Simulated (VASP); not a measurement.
Set up this calculation in VASP 6.6.1, as the native input.

```yaml
Task: single point
Functional: PBEsol
Potentials_or_basis: VASP PAW PBE potentials, release 64 (Cu, S)
Cutoff: 520 eV
k_mesh: 6 × 6 × 3
Occupations: gaussian, width 0.0124 eV
Spin: no spin polarisation
Dipole_correction: no
Further_INCAR_settings: ALGO = Fast; EDIFF = 1e-07; NBANDS = 25
```

The structure of CuS lies in POSCAR:

```
CuS
1.0
    1.8704504800      3.2397128000      0.0000000000
   -1.8704504800      3.2397128000      0.0000000000
    0.0000000000      0.0000000000      6.1060597100
Cu S
2 2
Direct
    0.3333300000      0.3333400000      0.0000000000
    0.6666600000      0.6666700000      0.5000000000
    0.3333300000      0.3333400000      0.3850000000
    0.6666600000      0.6666700000      0.8850000000
```

The cell was built by a generator and needn't be a form met in nature.

These files were run (other wordings do the same):

INCAR

```
SYSTEM = CuS
PREC = Accurate
ENCUT = 520
EDIFF = 1E-7
ISMEAR = 0
SIGMA = 0.0124
LREAL = .FALSE.
LASPH = .TRUE.
NELM = 100
ALGO = Fast
ISIF = 2
LWAVE = .FALSE.
LCHARG = .TRUE.
GGA = PS
LELF = .TRUE.
LVHAR = .TRUE.
NBANDS = 25
```

KPOINTS

```
Automatic mesh
0
G
  6 6 3
  0 0 0
```

Potentials or basis: VASP PAW PBE potentials, release 64 (Cu, S).

Launch:

```sh
$ cat potpaw_PBE.64/Cu/POTCAR potpaw_PBE.64/S/POTCAR > POTCAR
$ mpirun -np 1 vasp_std > vasp.out
```

It gave:

The pressure is -6.5 GPa, the largest force is 0.261 eV/Å and the band gap on the k mesh is none (metal or under the smearing width).

Caveat: the PAW data sets were made with another functional, which shifts forces and pressure a little; the run has no spin polarisation.

It took 84 s on 1 thread of Intel(R) Xeon(R) Platinum 8488C (Sapphire Rapids), with other jobs on the host, peak memory 0.2 GiB.
